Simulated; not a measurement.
## CsCl-type ScS

Computed with an electronic-structure code (plane waves, PAW, 420 eV cutoff): PBEsol, scalar-relativistic, no spin polarisation, 10×10×10 k-mesh, Gaussian smearing of 0.05 eV. The datasets are the program's generated set soft_2.

```cif
data_structure
_symmetry_space_group_name_H-M 'P 1'
_symmetry_Int_Tables_number 1
_cell_length_a 3.1861
_cell_length_b 3.1861
_cell_length_c 3.1861
_cell_angle_alpha 90.000
_cell_angle_beta 90.000
_cell_angle_gamma 90.000
_cell_volume 32.34
loop_
_atom_site_label
_atom_site_type_symbol
_atom_site_fract_x
_atom_site_fract_y
_atom_site_fract_z
_atom_site_occupancy
Sc1 Sc 0.00000 0.00000 0.00000 1
S1 S 0.50000 0.50000 0.50000 1
```

The start was a prototype's sites filled with these elements. The Crystallography Open Database lists the compound in space group Fm-3m (rock salt), so this is a trial structure.

Question: Which orbitals carry the states at the Fermi level, and how many states are there?

Answer: Within 0.1 eV of it: Sc 3d 94 % (shares among the projected shells). The density of states at the Fermi level is about 2.4 states/eV per cell, averaged over 0.3 eV.

Density of states (tetrahedra, averaged over 0.3 eV; states/eV per cell of 2 atoms; energy in eV from the Fermi level; projections on Löwdin-orthogonalised atomic orbitals, summed over sites):

```
    E  total  Sc 3d  S 3p  Sc 4s  S 3s  Sc 3p
-5.80   2.22   0.35  1.70   0.10  0.03   0.02
-5.50   1.42   0.23  1.10   0.05  0.02   0.01
-5.20   1.22   0.19  0.94   0.03  0.02   0.01
-4.90   1.10   0.19  0.84   0.02  0.02   0.01
-4.60   0.98   0.17  0.75   0.02  0.02   0.01
-4.30   0.99   0.17  0.75   0.02  0.03   0.01
-4.00   0.93   0.16  0.70   0.02  0.03   0.01
-3.70   0.93   0.16  0.70   0.02  0.03   0.01
-3.40   1.01   0.18  0.77   0.02  0.03   0.01
-3.10   1.01   0.17  0.78   0.02  0.02   0.01
-2.80   1.28   0.22  1.00   0.02  0.02   0.01
-2.50   1.95   0.39  1.51   0.02  0.02   0.01
-2.20   0.93   0.17  0.74   0.00  0.01   0.00
-1.90   0.34   0.06  0.27   0.00  0.00   0.00
-1.60   0.19   0.03  0.15   0.00  0.00   0.00
-1.30   0.09   0.03  0.06   0.01  0.00   0.00
-1.00   0.17   0.12  0.03   0.02  0.00   0.00
-0.70   0.45   0.36  0.03   0.04  0.00   0.00
-0.40   0.87   0.73  0.05   0.06  0.00   0.00
-0.10   2.29   2.05  0.08   0.06  0.00   0.00
 0.20   1.48   1.30  0.05   0.05  0.00   0.00
 0.50   0.87   0.73  0.03   0.05  0.00   0.00
 0.80   0.63   0.49  0.03   0.06  0.00   0.00
 1.10   0.87   0.68  0.04   0.08  0.00   0.00
 1.40   3.19   2.73  0.08   0.09  0.03   0.00
 1.70   3.12   2.53  0.11   0.06  0.11   0.00
 2.00   1.81   1.43  0.07   0.03  0.10   0.00
 2.30   2.51   2.05  0.11   0.04  0.16   0.00
 2.60   2.22   1.83  0.13   0.04  0.10   0.00
 2.90   2.04   1.66  0.22   0.03  0.07   0.00
 3.20   2.53   2.06  0.34   0.03  0.05   0.00
 3.50   3.15   2.51  0.50   0.04  0.03   0.00
 3.80   2.80   2.20  0.49   0.04  0.03   0.00
 4.10   1.53   1.07  0.37   0.03  0.02   0.00
 4.40   0.77   0.48  0.22   0.02  0.02   0.00
 4.70   0.20   0.10  0.05   0.03  0.02   0.00
 5.00   0.17   0.05  0.03   0.04  0.02   0.00
```

The calculation's cell holds 17 valence electrons, an odd number. Without magnetic order each band takes two, so one stays part-filled and the crystal must be a metal. (Only strong correlation, outside this picture, could make a Mott insulator of it.) A formal count (Sc³⁺, S²⁻) leaves 1 electron a formula unit beyond the anions' closed shells. It goes into the bands above the anion p states, which fits the metal found.

Spin polarisation wasn't tried.

Timing: the PBEsol single point behind this (2 atoms in its input) took 2.6 s of wall time on 4 threads (processor not recorded). The program was a development build.
